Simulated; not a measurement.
# two structures of BN: a comparison of enthalpies under pressure

Computed with the Python package of the program (0.2.0).

Notebook, run cell by cell (the value of a cell's last expression is shown):

**Cell 1**
```python
import warnings

import dft as az
import numpy as np
from tabulate import tabulate
```

**Cell 2**
```python
def zincblende(first, second, a):
    return (
        az.Lattice.fcc(a)
        .space_group(216)
        .atom(first, (0, 0, 0))
        .atom(second, (0.25, 0.25, 0.25))
        .primitive()
    )
```

**Cell 3**
```python
def nias(first, second, a):
    return (
        az.Lattice.from_parameters(a, a, 1.6 * a, alpha=90, beta=90, gamma=120)
        .space_group(194)
        .atom(first, (0, 0, 0))
        .atom(second, (1 / 3, 2 / 3, 0.25))
    )
```

**Cell 4**
```python
def solve(name, crystal, pressure=0.0):
    calc = (
        crystal.calculation()
        .scf(tolerance=1e-10)
        .basis(34 * az.Ry)
        .functional(az.Functional.PBE)
        .kpoints(spacing=0.3)
        .occupations("gaussian", width=0.01)
    )
    calc = calc.relax(force_tolerance=0.03, cell=True, pressure=pressure)
    return calc.run(threads=1)
```

**Cell 5**
```python
def volume_per_atom(outcome):
    return abs(np.linalg.det(outcome.lattice.cell_ang)) / len(outcome.lattice.sites)
```

**Cell 6**
```python
warnings.simplefilter("ignore")

phases = {}
phases["zincblende"] = zincblende("B", "N", 3.6)
phases["NiAs"] = nias("B", "N", 2.38)
```

**Cell 7**
```python
# enthalpy per atom at each pressure
pressures = [0, 20, 40, 60]
enthalpy, volume = {name: [] for name in phases}, {name: [] for name in phases}
for p in pressures:
    for name, crystal in phases.items():
        o = solve(name, crystal, pressure=p)
        volume[name].append(volume_per_atom(o))
        enthalpy[name].append(o.report["energy_sigma0_ev"] / len(o.lattice.sites) + p * volume[name][-1] / 160.21766)
gap = np.array(enthalpy["NiAs"]) - np.array(enthalpy["zincblende"])
rows = [(p, va, vb, 1000 * d) for p, va, vb, d in zip(pressures, volume["zincblende"], volume["NiAs"], gap)]
print(tabulate(rows, headers=["P (GPa)", "V zincblende (A^3/atom)", "V NiAs (A^3/atom)", "H(NiAs) - H(zincblende) (meV/atom)"], floatfmt=".4f", tablefmt="rst"))
crossings = [p0 - g0 * (p1 - p0) / (g1 - g0) for p0, p1, g0, g1 in zip(pressures, pressures[1:], gap, gap[1:]) if g0 * g1 < 0]
print("crossing near", [round(float(p), 1) for p in crossings], "GPa") if crossings else print("no crossing in this range")
```
Output:
```text
=========  =========================  ===================  ====================================
  P (GPa)    V zincblende (A^3/atom)    V NiAs (A^3/atom)    H(NiAs) - H(zincblende) (meV/atom)
=========  =========================  ===================  ====================================
        0                     5.9534               5.4417                             1764.9399
       20                     5.6679               5.1812                             1702.6956
       40                     5.4351               4.9706                             1643.3557
       60                     5.2391               4.7937                             1586.5821
=========  =========================  ===================  ====================================
no crossing in this range
```

At a fixed pressure a relaxation lowers the enthalpy F + PV, while F alone can rise. Only these two structures are compared, at zero temperature and with their symmetry kept; either may be hypothetical, and another phase may be lower than both. Differences under 10 to 15 meV an atom lie within the error of mesh and functional. The cells are prototypes set up for this calculation and needn't exist. Run time: 46 s on 1 thread of Arm Neoverse V2, with other jobs on the host, peak memory 0.38 GiB.
